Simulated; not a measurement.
# CaZn₂P₂: rattling a relaxed structure

The structure comes from a generated guess, relaxed at this level; another structure or a mixture of phases may lie lower.

Level of theory: DFT PBE, scalar-relativistic, plane waves, PAW. Cutoff 420 eV; k points 12×12×4 on the computed 5-atom cell (Γ-centred); Gaussian smearing, width 0.02 eV; no spin polarisation.

The cell below (5 atoms, space group P-3m1 (No. 164)) is relaxed within its symmetry.

```xyz
5
Lattice="4.0422 0.0000 0.0000 -2.0211 3.5006 0.0000 0.0000 0.0000 6.8364" Properties=species:S:1:pos:R:3 pbc="T T T"
Ca    0.0000    0.0000    0.0000
Zn    0.0000    2.3337    4.3311
Zn    2.0211    1.1669    2.5053
P     0.0000    2.3337    1.7900
P     2.0211    1.1669    5.0464
```

For the test a repeat of it with 10 atoms (edges 4.04, 6.84, 7.00 Å) was strained at random (σ = 1.5 % a component), the atoms were moved at random (σ = 0.05 Å), and all was relaxed again on a coarse 4×2×2 mesh (in the run’s order of axes) with 0.10 eV smearing, with no symmetry imposed.

Question: What happens?

Answer: It returns, within 1 meV/atom of the unmoved cell on that mesh and with the same symmetry when read at 0.1 Å (P1 at 0.01 Å, so small strains and shifts remain). No instability shows in this cell; modes of other wave vectors, which need another repeat, aren't tested.

Wall time of the runs, where recorded: PBE single point (10 atoms), 4.9 s; PBE cell relaxation (2 runs, 5 to 10 atoms), 20 to 23 s each. They ran on one thread of Intel Xeon 6975P-C (Granite Rapids). This isn't a like-for-like benchmark. The hosts were shared with other jobs. The program was a development build.
